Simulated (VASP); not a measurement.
Here is a VASP 6.6.1 calculation.

INCAR

```
SYSTEM = Te2Pt
ALGO = Normal
DIPOL = 0.5 0.5 0.500
EDIFF = 1E-6
ENCUT = 520
GGA = PE
IDIPOL = 3
ISIF = 2
ISMEAR = 0
IVDW = 12
LASPH = .True.
LCHARG = .False.
LDIPOL = .True.
LREAL = .False.
LWAVE = .False.
NBANDS = 18
NELM = 60
PREC = Accurate
SIGMA = 0.02
```

The input KPOINTS:

```
k-points
0
Gamma
  9 9 1
  0 0 0
```

Contents of POSCAR:

```
Te2Pt
1.0
    4.0530000000      0.0000000000      0.0000000000
   -2.0265000000      3.5100009615      0.0000000000
    0.0000000000      0.0000000000     32.0000000000
Pt Te
1 2
Direct
    0.0000000000      0.0000000000      0.5000000000
    0.3333333333      0.6666666667      0.5440156250
    0.6666666667      0.3333333333      0.4559843750
```

Potentials or basis: VASP PAW PBE potentials, release 64 (Pt, Te).

Run with:

```bash
$ cat potpaw_PBE.64/Pt/POTCAR potpaw_PBE.64/Te/POTCAR > POTCAR
$ mpirun -np 1 vasp_std > vasp.out
```

Q: Estimate the dispersion energy per atom.

A: -0.332 eV.

Q: Estimate the band gap on the k mesh.

A: 0.72 eV, indirect (least direct gap 1.03 eV).

Q: Predict the largest force.

A: 0.436 eV/Å.

Forces in eV/Å, atoms in the order of the input:
```
Pt   0.000  0.000  0.000
Te   0.000  0.000 -0.436
Te   0.000  0.000  0.436
```

Caveat: spin-orbit coupling is left out, which moves the levels of the heavy elements. Expect the measured gap to be larger: semilocal functionals such as PBE lack the derivative discontinuity.

The PBE+D3(BJ) single point behind this (3 atoms in its input) took 80 s of wall time on one MPI rank of AMD EPYC 9R45 (Zen 5). The host was shared with other jobs.
